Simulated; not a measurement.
**What a trial cell of PIr2 relaxes into**

These are results of an electronic-structure code, DFT PBE, scalar-relativistic, plane waves, PAW, not measurements. Cutoff 420 eV, Γ-centred k mesh, Gaussian smearing, no spin polarisation in the final step.

PIr2 was placed on the marcasite structure type (Pnnm, No. 58), with P in place of Fe, Ir in place of S, at a guessed volume.

```xyz
6
Lattice="4.4345 0.0000 0.0000 0.0000 5.4123 0.0000 0.0000 0.0000 3.3787" Properties=species:S:1:pos:R:3 pbc="T T T"
P     0.0000    0.0000    0.0000
P     2.2173    2.7061    1.6894
Ir    0.8887    2.0496    0.0000
Ir    3.5458    3.3627    0.0000
Ir    3.1059    0.6565    1.6894
Ir    1.3286    4.7558    1.6894
```

Cell and atoms relax at zero pressure; the relaxation can't lower the symmetry of the start. After a coarse first stage the cell is made exact in the group found at 0.06 Å.

The zero of energy is the elements' standard structures at the same level; no fitted shifts are applied.

Problem. What does it relax into?

Solution. It keeps Pnnm (No. 58), but not the shape of the type it started on. Conventional cell: a = 3.730 Å, b = 6.410 Å, c = 3.727 Å. P has 6 Ir at 2.33–2.34 Å; Ir is coordinated by 3 P at 2.33–2.34 Å and 6 Ir at 2.83–2.85 Å.

```
P Ir
1.0
     3.73002    0.00000    0.00000
     0.00000    6.40982    0.00000
     0.00000    0.00000    3.72692
P Ir
2 4
Direct
  0.00000 0.00000 0.00000
  0.50000 0.50000 0.50000
  0.24883 0.33299 0.00000
  0.75117 0.66701 0.00000
  0.74883 0.16701 0.50000
  0.25117 0.83299 0.50000
```

Problem. What are its volume, energy, density and gap?

Solution. The volume per atom is 14.85 Å³ and the density is 15.48 g/cm³. The energy over the elements is -0.20 eV/atom and the gap on the 10×6×10 mesh is 0 eV (a metal).

The final run used a 10×6×10 mesh on its 6-atom cell and 0.10 eV smearing. For metals, differences of a few meV/atom aren't resolved. Spin–orbit coupling is left out. Symmetry constrained the relaxation, so the result can be a saddle point.

Cost: 4 runs of about 6.8 core-minutes in all, on Arm Neoverse V1 (shared hosts).